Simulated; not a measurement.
**Two states of VF3**

```
V F
1.0
     3.85061    3.85061    0.00000
     0.00000    3.85061    3.85061
     3.85061    0.00000    3.85061
V F
2 6
Direct
  0.00000 0.00000 0.00000
  0.50000 0.50000 0.50000
  0.25000 0.75000 0.25000
  0.75000 0.25000 0.75000
  0.25000 0.25000 0.75000
  0.75000 0.75000 0.25000
  0.25000 0.75000 0.75000
  0.75000 0.25000 0.25000
```

Single point with r2SCAN, with U_eff = 1.91 eV on V d (all-electron-ortho-atomic projectors). Cutoff 500 eV, PAW datasets, 5×5×5 Γ-centred k mesh, gaussian filling (width 0.0507 eV).

State A: V1 up, V2 down (collinear spin). State B: V1 up, V2 up (collinear spin).

Task: Which state is lower, and how do they differ?

Result: State A is lower by 2.5 meV an atom at zero smearing.

```tsv
state	free energy (meV/atom)	largest moment in a small sphere (μB)	net moment (μB/cell)	gap on mesh (eV)	pressure (GPa)	largest force (eV/Å)
A	0.0	1.53	0.00	2.22	2.5	0.01
B	2.5	1.54	4.00	1.71	2.7	0.01
```

Origin: a known structure type with other elements, at an estimated volume, so it need not be a known compound. Caveats: an odd or shifted mesh can miss the band edges, so this level's true gap may be smaller.

Timing: of two timed runs behind this (inputs of 8 atoms), the shorter took 5.2 min of wall time and the longer 5.4 min, on one thread (processor not recorded). The program was a development build.
